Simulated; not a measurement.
Below is a relaxed structure of Y₃ScO₆. The cell was found from a structure generator's guess, not taken from experiment.

These are results of DFT PBE, scalar-relativistic, plane waves, PAW, not measurements. Cutoff 420 eV, Γ-centred mesh, Gaussian smearing, no spin polarisation.

```
Y Sc O
1.0
     1.81711    1.04911   12.10918
    -1.81711    1.04911   12.10918
     0.00000   -2.09821   12.10918
Y Sc O
3 1 6
Cartesian
  0.0000 0.0000 30.4941
  0.0000 0.0000 24.5074
  0.0000 0.0000 3.2984
  0.0000 0.0000 9.1646
  0.0000 0.0000 33.0833
  0.0000 0.0000 27.0063
  0.0000 0.0000 7.0079
  0.0000 0.0000 1.0332
  0.0000 0.0000 11.1280
  0.0000 0.0000 17.0453
```

The zero of energy is the elements' standard structures at the same level (O₂ as a molecule); no fitted shifts are applied.

(1) What space group does it have?

(2) How far does it lie from the elements in energy?

(3) Is it a metal?

## Answers

(1) R3m (No. 160). Conventional cell: a = 3.634 Å, c = 36.328 Å. Y on its first site is surrounded by 3 O at 2.22 Å, 4 O at 2.49–2.59 Å, 1 O at 3.49 Å and 3 Sc at 3.57 Å; around Y on its second site lie 3 O at 2.23 Å, 4 O at 2.45–2.50 Å, 9 Y at 3.63–3.67 Å and 3 Sc at 3.85 Å; around Sc lie 1 O at 1.96 Å, 4 O at 2.12–2.16 Å, 3 Y at 3.57 Å, 6 Sc at 3.63 Å and 3 Y at 3.85 Å; O on its first site is surrounded by 3 Sc at 2.12 Å and 1 Y at 2.59 Å; 6 more sites not described.

(2) −3.488 eV/atom. Whether it is stable depends on the other phases of the system, which aren't compared here.

(3) No, the gap on the 6×6×6 mesh is 2.98 eV.

The last run used a 6×6×6 mesh for its 10-atom cell and Gaussian smearing of 0.02 eV. Kohn–Sham gaps at this level usually fall short of measured ones. A later test with randomly moved atoms came back to the same energy, though modes that don't fit the test's cell weren't probed.

Wall times with 10 atoms in the input, where recorded: PBE single point, 6.3 s; PBE cell relaxation, 14 s. They ran on 4 threads of Arm Neoverse V2. Launch command: `dft run input.yaml --threads 4 --pin off --max-ram 8192MiB --backend cpu --events-out ev --progress --plain --runs-dir out`. Each time covers all that its run computed. The hosts were shared, and the program was a development build.
